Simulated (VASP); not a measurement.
# MoS2 in VASP: settings compared

The runs below take MoS2 through relaxation of the atoms, single point, with r2SCAN, PBE.

All numbers are computed with VASP 6.6.1; they aren't measurements. Logs are shortened: lines on timing, memory, paths and dates and some standing lists are left out, and cuts for length are marked.

## 1. The structure

The cell holds a slab with vacuum, 3 atoms: a = 3.192 Å, b = 3.168 Å, c = 20.000 Å, α = 90.00°, β = 90.00°, γ = 120.25°.

## 2. Relaxation of the atoms, r2SCAN

File INCAR:

```
PREC = Accurate
ENCUT = 520
EDIFF = 1E-6
ISMEAR = -1
SIGMA = 0.05
LREAL = False
LASPH = True
NELM = 80
ALGO = Normal
ISIF = 2
LWAVE = False
LCHARG = False
METAGGA = R2SCAN
LMIXTAU = True
IBRION = 2
NSW = 40
EDIFFG = -0.01
KPAR = 4
```

File KPOINTS:

```
Automatic mesh
0
Gamma
  12 12 1
```

File POSCAR:

```
MoS2
1.0
    3.1916000000      0.0000000000      0.0000000000
   -1.5958000000      2.7366402760      0.0000000000
    0.0000000000      0.0000000000     20.0000000000
Mo S
1 2
Direct
    0.3333333333      0.6666666667      0.5000000000
    0.6666666667      0.3333333333      0.5782500000
    0.6666666667      0.3333333333      0.4217500000
```

Potentials or basis: VASP PAW PBE potentials, release 64 (Mo_sv, S).

On the command line:

```
cat potpaw_PBE.64/Mo_sv/POTCAR potpaw_PBE.64/S/POTCAR > POTCAR
mpirun -np 4 vasp_std > vasp.out
```

OUTCAR:

```text
PREC = Accurate
   ENCUT = 520
   EDIFF = 1E-6
   ISMEAR = -1
   LREAL = False
   LASPH = True
   NELM = 80
   ISIF = 2
   METAGGA = R2SCAN
   IBRION = 2
   NSW = 40
   EDIFFG = -0.01

 ion  position               nearest neighbor table
   1  0.333  0.667  0.500-   2 2.40   3 2.40   2 2.41   3 2.41   2 2.41   3 2.41
   2  0.667  0.333  0.578-   1 2.40   1 2.41   1 2.41
   3  0.667  0.333  0.422-   1 2.40   1 2.41   1 2.41

  Warning from LATTYP: Monoclinic adjustment (A1->A3, A2->A1, A3->A2)!
  LATTYP: Found a base centered orthorhombic cell.
 ALAT       =     3.1916000000
 B/A-ratio  =     1.7149017897
 C/A-ratio  =     6.2664494298

  Lattice vectors:

 A1 = (   1.5958000000,  -2.7366402760,   0.0000000000)
 A2 = (   1.5958000000,   2.7366402760,   0.0000000000)
 A3 = (   0.0000000000,   0.0000000000,  20.0000000000)

Analysis of symmetry for initial positions (statically):
=====================================================================
 Subroutine PRICEL returns:
 Original cell was already a primitive cell.

 Routine SETGRP: Setting up the symmetry group for a
 base centered orthorhombic supercell.

 Subroutine GETGRP returns: Found  4 space group operations
 (whereof  4 operations were pure point group operations)
 out of a pool of  8 trial point group operations.

The static configuration has the point symmetry C_2v.

Analysis of symmetry for dynamics (positions and initial velocities):
=====================================================================
 Subroutine PRICEL returns:
 Original cell was already a primitive cell.

 Routine SETGRP: Setting up the symmetry group for a
 base centered orthorhombic supercell.

 Subroutine GETGRP returns: Found  4 space group operations
 (whereof  4 operations were pure point group operations)
 out of a pool of  8 trial point group operations.

The dynamic configuration has the point symmetry C_2v.

 Subroutine INISYM returns: Found  4 space group operations
 (whereof  4 operations are pure point group operations),
 and found     1 'primitive' translations

----------------------------------------------------------------------------------------

                                     Primitive cell

  volume of cell :     174.6852

  direct lattice vectors                    reciprocal lattice vectors
     3.191600000  0.000000000  0.000000000     0.313322471  0.182705781  0.000000000
    -1.595800000  2.736640276  0.000000000     0.000000000  0.365411563  0.000000000
     0.000000000  0.000000000 20.000000000     0.000000000  0.000000000  0.050000000

  length of vectors
     3.191600000  3.167929551 20.000000000     0.362701494  0.365411563  0.050000000

  position of ions in fractional coordinates (direct lattice)
     0.333333333  0.666666667  0.500000000
     0.666666667  0.333333333  0.578250000
     0.666666667  0.333333333  0.421750000

  ion indices of the primitive-cell ions
   primitive index   ion index
                 1           1
                 2           2
                 3           3

----------------------------------------------------------------------------------------

 KPOINTS: Automatic mesh

Automatic generation of k-mesh.
 Grid dimensions read from file:
 generate k-points for:   12   12    1

 Generating k-lattice:

  Cartesian coordinates                     Fractional coordinates (reciprocal lattice)
     0.026110206  0.015225482  0.000000000     0.083333333  0.000000000  0.000000000
     0.000000000  0.030450964  0.000000000     0.000000000  0.083333333  0.000000000
     0.000000000  0.000000000  0.050000000     0.000000000  0.000000000  1.000000000

  Length of vectors
     0.030225124  0.030450964  0.050000000

  Shift w.r.t. Gamma in fractional coordinates (k-lattice)
     0.000000000  0.000000000  0.000000000

 Subroutine IBZKPT returns following result:
 ===========================================

 Found     43 irreducible k-points:

 Following reciprocal coordinates:
            Coordinates               Weight
  0.000000  0.000000  0.000000      1.000000
  0.083333  0.000000  0.000000      4.000000
  0.166667  0.000000  0.000000      4.000000
  0.250000 -0.000000  0.000000      4.000000
  0.333333 -0.000000  0.000000      4.000000
  0.416667 -0.000000  0.000000      4.000000
[... 16 lines left out ...]
  0.333333  0.166667  0.000000      4.000000
  0.416667  0.166667  0.000000      4.000000
 [... further k-points ...]
   k-points           NKPTS =     43   k-points in BZ     NKDIM =     43   number of bands    NBANDS=     17
   number of dos      NEDOS =    301   number of ions     NIONS =      3
   total plane-waves  NPLWV =  86400
   dimension x,y,z NGX =    24 NGY =   24 NGZ =  150
   dimension x,y,z NGXF=    48 NGYF=   48 NGZF=  300
   ions per type =               1   2
   NGX,Y,Z   is equivalent  to a cutoff of  12.50, 12.59, 12.47 a.u.
   NGXF,Y,Z  is equivalent  to a cutoff of  25.00, 25.19, 24.94 a.u.
 SYSTEM =  unknown system
   PREC   = accura    normal or accurate (medium, high low for compatibility)
   ISTART =      0    job   : 0-new  1-cont  2-samecut
   ICHARG =      2    charge: 1-file 2-atom 10-const
   ISPIN  =      1    spin polarized calculation?
   LNONCOLLINEAR =      F non collinear calculations
   LSORBIT =      F    spin-orbit coupling
   LASPH  =      T    aspherical Exc in radial PAW
   ENCUT  =  520.0 eV  38.22 Ry    6.18 a.u.   5.93  5.89 37.19*2*pi/ulx,y,z
   NELM   =     80;   NELMIN=  2; NELMDL= -5     # of ELM steps
   EDIFF  = 0.1E-05   stopping-criterion for ELM
   LREAL  =      F    real-space projection
   EDIFFG = -.1E-01   stopping-criterion for IOM
   NSW    =     40    number of steps for IOM
   IBRION =      2    ionic relax: 0-MD 1-quasi-New 2-CG
   NFREE  =      1    steps in history (QN), initial steepest desc. (CG)
   ISIF   =      2    stress and relaxation
   ISYM   =      2    0-nonsym 1-usesym 2-fastsym
   POTIM  = 0.5000    time-step for ionic-motion
   TEBEG  =    0.0;   TEEND  =   0.0 temperature during run
   PSTRESS=    0.0 pullay stress
   NELECT =      26.0000    total number of electrons
   NUPDOWN=      -1.0000    fix difference up-down
   EMIN   =  10.00;   EMAX   =-10.00  energy-range for DOS
   EFERMI =   0.00;   METHOD = LEGACY
   ISMEAR =    -1;   SIGMA  =   0.05  broadening in eV -4-tet -1-fermi 0-gaus
   EFERMI_NEDOS =   21; number of points for ismear=-14 and -15
   IALGO  =     38    algorithm
   IMIX   =      4    mixing-type and parameters
     AMIX     =   0.40;   BMIX     =  1.00
     AMIX_MAG =   1.60;   BMIX_MAG =  1.00
  volume/ion in A,a.u.               =      58.23       392.94
  Fermi-wavevector in a.u.,A,eV,Ry     =   0.867589  1.639505 10.241244  0.752710
  Thomas-Fermi vector in A             =   1.986144
   LORBIT       =      0    0 simple, 1 ext, 2 COOP (PROOUT), +10 PAW based schemes
   METAGGA = R2SCAN    functional components
   LHFCALC =     F    Hartree Fock is set to
   AEXX    =    0.0000 exact exchange contribution
   IVDW    =     0    specifies the selected vdW correction
   LEPSILON=     F    determine dielectric tensor
   LRPA    =     F    only Hartree local field effects (RPA)
 conjugate gradient relaxation of ions
 non-spin polarized calculation
  energy-cutoff  :      520.00
  volume of cell :      174.69
 maximum number of plane-waves:      4740
   NGX = 11   NGY = 11   NGZ = 75

--------------------------------------- Ionic step        1  -------------------------------------------

 number of electron      26.0000001 magnetization

 Free energy of the ion-electron system (eV)
  ---------------------------------------------------
  ext. energy  EPLUGINS =         0.00000000
  ---------------------------------------------------
  free energy    TOTEN  =       -44.99686217 eV

  energy without entropy =      -44.99686217  energy(sigma->0) =      -44.99686217

------------------------ aborting loop EDIFF was not reached (unconverged)  ----------------------------

  FORCE on cell =-STRESS in cart. coord.  units (eV):
  Direction    XX          YY          ZZ          XY          YZ          ZX
  --------------------------------------------------------------------------------------
  -------------------------------------------------------------------------------------
  Total       -0.2403520      0.3691889     -0.6230431      0.0000000      0.0000000      0.0000000
  in kB       -2.2044600      3.3861252     -5.7144247      0.0000000      0.0000000      0.0000000
  external PRESSURE =      -1.5109198 kB  Pullay stress =       0.0000000 kB

 VOLUME and BASIS-vectors are now :
 -----------------------------------------------------------------------------
  energy-cutoff  :      520.00
  volume of cell :      174.69
      direct lattice vectors                 reciprocal lattice vectors
     3.191600000  0.000000000  0.000000000     0.313322471  0.182705781  0.000000000
    -1.595800000  2.736640276  0.000000000     0.000000000  0.365411563  0.000000000
     0.000000000  0.000000000 20.000000000     0.000000000  0.000000000  0.050000000

 POSITION                                       TOTAL-FORCE (eV/Angst)
 -----------------------------------------------------------------------------------
     -0.00000      1.82443     10.00000        -0.000000     -0.056393      0.000000
      1.59580      0.91221     11.56500         0.000000      0.028196     -0.193446
      1.59580      0.91221      8.43500         0.000000      0.028196      0.193446
 -----------------------------------------------------------------------------------
    total drift:                               -0.000000     -0.000035     -0.000000
[... 104 lines left out ...]
 POSITION                                       TOTAL-FORCE (eV/Angst)
 -----------------------------------------------------------------------------------
     -0.00000      1.82295     10.00000        -0.000000     -0.014010      0.000000
      1.59580      0.91295     11.55490         0.000000      0.007005      0.002053
      1.59580      0.91295      8.44510         0.000000      0.007005     -0.002053
 -----------------------------------------------------------------------------------
    total drift:                                0.000000      0.000001     -0.000000

  FREE ENERGIE OF THE ION-ELECTRON SYSTEM (eV)
  ---------------------------------------------------
  free  energy   TOTEN  =       -44.9989644323 eV

  energy  without entropy=      -44.9989644305  energy(sigma->0) =      -44.99896443

--------------------------------------- Ionic step        5  -------------------------------------------

 number of electron      26.0000001 magnetization

 Free energy of the ion-electron system (eV)
  ---------------------------------------------------
  ext. energy  EPLUGINS =         0.00000000
  ---------------------------------------------------
  free energy    TOTEN  =       -44.99896995 eV

  energy without entropy =      -44.99896995  energy(sigma->0) =      -44.99896995

 E-fermi :  -1.2784     XC(G=0):  -3.8609

 val. band max:       -2.1728965148   @ k =   0.0000   0.0000   0.0000
 cond. band min:      -0.4191793766   @ k =   0.3333   0.3333   0.0000
 fundamental gap:      1.7537171382
 Fermi energy:        -1.2784264758

 k-point     1 :       0.0000    0.0000    0.0000
  band No.  band energies     occupation
      1     -64.9990      2.00000
      2     -38.4167      2.00000
      3     -38.2061      2.00000
      4     -38.1901      2.00000
      5     -17.0029      2.00000
      6     -15.6046      2.00000
[... 9 lines left out ...]
     16       0.9693      0.00000
     17       1.0604      0.00000
[... 441 lines left out ...]
 k-point    24 :       0.4167    0.1667    0.0000
  band No.  band energies     occupation
      1     -64.9541      2.00000
      2     -38.5737      2.00000
      3     -38.3520      2.00000
      4     -38.3274      2.00000
      5     -14.9249      2.00000
      6     -14.7960      2.00000
[... 9 lines left out ...]
     16       1.5734      0.00000
     17       2.5667      0.00000

 [... further k-points ...]

------------------------ aborting loop because EDIFF is reached ----------------------------------------

  FORCE on cell =-STRESS in cart. coord.  units (eV):
  Direction    XX          YY          ZZ          XY          YZ          ZX
  --------------------------------------------------------------------------------------
  -------------------------------------------------------------------------------------
  Total       -0.0221673      0.5506400     -0.0158878      0.0000000      0.0000000      0.0000000
  in kB       -0.2033136      5.0503584     -0.1457197      0.0000000      0.0000000      0.0000000
  external PRESSURE =       1.5671084 kB  Pullay stress =       0.0000000 kB

 VOLUME and BASIS-vectors are now :
 -----------------------------------------------------------------------------
  energy-cutoff  :      520.00
  volume of cell :      174.69
      direct lattice vectors                 reciprocal lattice vectors
     3.191600000  0.000000000  0.000000000     0.313322471  0.182705781  0.000000000
    -1.595800000  2.736640276  0.000000000     0.000000000  0.365411563  0.000000000
     0.000000000  0.000000000 20.000000000     0.000000000  0.000000000  0.050000000

 POSITION                                       TOTAL-FORCE (eV/Angst)
 -----------------------------------------------------------------------------------
     -0.00000      1.82252     10.00000        -0.000000     -0.000610      0.000000
      1.59580      0.91317     11.55505         0.000000      0.000305     -0.000829
      1.59580      0.91317      8.44495         0.000000      0.000305      0.000829
 -----------------------------------------------------------------------------------
    total drift:                                0.000000      0.000060     -0.000000

  FREE ENERGIE OF THE ION-ELECTRON SYSTEM (eV)
  ---------------------------------------------------
  free  energy   TOTEN  =       -44.9989699543 eV

  energy  without entropy=      -44.9989699525  energy(sigma->0) =      -44.99896995

 reached required accuracy - stopping structural energy minimisation
```

It took 13 min on 4 MPI ranks of Intel Xeon Platinum 8488C (Sapphire Rapids), shared host; peak memory 0.38 GiB.

What came out:

- Free energy: -44.9990 eV
- Energy gained by relaxing: 0.7 meV/atom
- Ionic steps: 5
- Band gap on the k mesh: 1.75 eV, indirect (least direct gap 1.80 eV)

The path:
| step | energy change (eV) | largest force (eV/Å) | pressure (GPa) |
| --- | --- | --- | --- |
| 1 | 0.0000 | 0.1955 | -0.15 |
| 2 | -0.0021 | 0.0254 | 0.14 |
| 3 | -0.0021 | 0.0281 | 0.15 |
| 4 | -0.0021 | 0.0140 | 0.16 |
| 5 | -0.0021 | 0.0009 | 0.16 |

Final structure:
```xyz
3
Lattice="3.1916 0.0000 0.0000 -1.5958 2.7366 0.0000 0.0000 0.0000 20.0000" Properties=species:S:1:pos:R:3 pbc="T T T"
Mo    0.0000    1.8225   10.0000
S     1.5958    0.9132   11.5550
S     1.5958    0.9132    8.4450
```

Caveat: the PAW data sets were made with another functional, which shifts forces and pressure a little.

[end of part 1 of 2]
